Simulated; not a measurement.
# BaSnO3: the cost of one run

Program: an electronic-structure code. Level of theory: DFT r2SCAN, scalar-relativistic, plane waves, PAW. These are calculated values, not measurements.

## 1. The starting structure

Symmetry: Pm-3m, No. 221, cubic system. Conventional cell: a = 4.109 Å, b = 4.109 Å, c = 4.109 Å, α = 90.00°, β = 90.00°, γ = 90.00°. Around Ba (site symmetry m-3m) lie 12 O at 2.91 Å. Sn (site symmetry m-3m) has 6 O at 2.05 Å as nearest neighbours. Around O (site symmetry 4/mmm) lie 2 Sn at 2.05 Å and 4 Ba at 2.91 Å.

Structure file:

```cif
data_structure
_symmetry_space_group_name_H-M 'P 1'
_symmetry_Int_Tables_number 1
_cell_length_a 4.1085
_cell_length_b 4.1085
_cell_length_c 4.1085
_cell_angle_alpha 90.000
_cell_angle_beta 90.000
_cell_angle_gamma 90.000
_cell_volume 69.35
loop_
_atom_site_label
_atom_site_type_symbol
_atom_site_fract_x
_atom_site_fract_y
_atom_site_fract_z
_atom_site_occupancy
Ba1 Ba 0.50000 0.50000 0.50000 1
Sn1 Sn 0.00000 0.00000 0.00000 1
O1 O 0.50000 0.00000 0.00000 1
O2 O 0.00000 0.50000 0.00000 1
O3 O 0.00000 0.00000 0.50000 1
```

The structure comes from the Crystallography Open Database.

(A quick probe on a coarse mesh, which set the mesh and smearing, is not shown.)

## 3. The listed cell as it stands

The input, input.yaml:

```yaml
crystal:
  lattice:
    - [4.1085, 0.0, 0.0]
    - [0.0, 4.1085, 0.0]
    - [0.0, 0.0, 4.1085]
  atoms:
    - { symbol: Ba, position: [0.5, 0.5, 0.5] }
    - { symbol: Sn, position: [0.0, 0.0, 0.0] }
    - { symbol: O, position: [0.5, 0.0, 0.0] }
    - { symbol: O, position: [0.0, 0.5, 0.0] }
    - { symbol: O, position: [0.0, 0.0, 0.5] }
basis:
  ecutwfc: 500
kpoints:
  mp_grid: { grid: [8, 8, 8] }
hamiltonian:
  xc: r2scan
scf:
  occupations: { method: gaussian, width: 0.02 }
output:
  forces: true
  stress: true
  eigenvalues: true
  populations: true
```

On the command line:

```sh
$ dft run input.yaml --threads 2 --pin off --max-ram 6144MiB --backend cpu --events-out ev --progress --plain --runs-dir out
```

What time and memory should one allow on 2 threads of Arm Neoverse V1, shared host?

About 6.2 s, with a peak of 0.51 GiB.
